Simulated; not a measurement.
## Run, SrCrF5

input.yaml

```yaml
crystal:
  lattice:
    - [3.695451, 2.107329, 2.41311]
    - [-3.619301, 2.076136, 2.322772]
    - [0.011062, -4.068285, 2.264617]
  atoms:
    - { symbol: Sr, position: [0.492005, 0.487073, 0.536927] }
    - { symbol: F, position: [0.253903, 0.890551, 0.286706] }
    - { symbol: F, position: [0.272925, 0.249414, 0.859769] }
    - { symbol: F, position: [0.751231, 0.09797, 0.781842] }
    - { symbol: F, position: [0.094362, 0.722823, 0.731428] }
    - { symbol: F, position: [0.715701, 0.783611, 0.112728] }
    - { symbol: Cr, position: [0.016525, 0.980613, 0.009932] }
kpoints:
  mp_grid: { grid: [4, 4, 4], shift: [0.0, 0.0, 0.5] }
magnetization:
  spin_polarized: false
scf:
  occupations: { method: fermi_dirac }
  lower_state_search: "off"
  max_iter: 200
hamiltonian:
  pseudopotentials: { kind: paw }
  xc: r2scan
basis:
  ecutwfc: 500
  fft_grid_basis: typed
output:
  forces: true
  stress: true
  eigenvalues: true
  bader: true
  populations: true
  elf: true
  write_potential: true
  volumetric_format: npy
  dos:
    e_range: [-12, 8]
    de: 0.05
    projected: { site_lists: { Cr: [Cr], F: [F], Sr: [Sr] } }
checkpoint:
  read: saved_state
```

The saved state is an earlier solution for the same cell, perhaps on another mesh. 

Output (shortened):

```
SCF iter   1: F=-10992.2023 eV  Δρ=4.04e-3  dr2=1.57e-3  dr2_τ=8.34e-3
SCF iter   2: F=-10992.2035 eV  Δρ=2.64e-3  dr2=2.89e-3  dr2_τ=2.45e-4  recentre
SCF iter   3: F=-10992.2048 eV  Δρ=1.56e-3  dr2=3.05e-4  dr2_τ=9.53e-4
SCF iter   4: F=-10992.2051 eV  Δρ=2.58e-4  dr2=2.43e-5  dr2_τ=1.67e-5
SCF iter   5: F=-10992.2051 eV  Δρ=1.55e-4  dr2=1.20e-5  dr2_τ=1.72e-6
SCF iter   6: F=-10992.2051 eV  Δρ=1.27e-4  dr2=7.08e-6  dr2_τ=7.67e-7
SCF iter   7: F=-10992.2051 eV  Δρ=7.08e-5  dr2=2.00e-6  dr2_τ=2.17e-7
SCF iter   8: F=-10992.2051 eV  Δρ=3.56e-5  dr2=5.86e-7  dr2_τ=6.50e-8
SCF iter   9: F=-10992.2051 eV  Δρ=1.48e-5  dr2=1.45e-7  dr2_τ=1.61e-8
SCF iter  10: F=-10992.2051 eV  Δρ=1.38e-5  dr2=6.54e-8  dr2_τ=8.51e-9
Free energy (F): -10992.2051 eV
Harris-Foulkes:  -10992.2051 eV  (|F-HF|=2.73e-8)
Internal energy: -10991.9265 eV  (E = F + TS)
E sigma→0 (E₀):  -10992.0658 eV
Entropy (-TS):   -0.2786 eV (-39.801 meV/atom)
Fermi energy:    6.6733 eV
--- Forces (eV/Å), atoms counted from 1 ---
  atom   1  Sr    -0.2774     0.2864     0.5580
  atom   2  F      0.8364    -0.4706     1.1989
  atom   3  F      0.0092    -0.5843     0.5748
  atom   4  F     -1.4985     1.3744    -0.7236
  atom   5  F      1.1937     0.5789    -1.3012
  atom   6  F      0.4743    -1.8328    -0.7144
  atom   7  Cr    -0.7378     0.6480     0.4074
--- Stress (GPa, compression-positive) ---
        5.2163       1.2143       3.0500
        1.2144       4.7304      -0.2618
        3.0501      -0.2617       1.7870
  P = ⅓ Tr σ = 3.9112 GPa (39.112 kbar)
--- Löwdin populations: 7 sites ---
  site symbol       q [e]
     0     Sr      8.2072
     1      F      7.5311
     2      F      7.6495
     3      F      7.5513
     4      F      7.5512
     5      F      7.5741
     6     Cr     12.6198
  spilling = 0.0054 (of n_electrons = 59.0000)
```

Origin: a cell with a point defect, so it need not be a known compound. Caveats: no spin polarisation, so a magnetic state may lie lower; the k mesh is coarse if the cell is a metal; atoms or cell far from equilibrium.

The run behind this (7 atoms in its input) took 48 s on 2 threads (processor not recorded). The program was a development build.
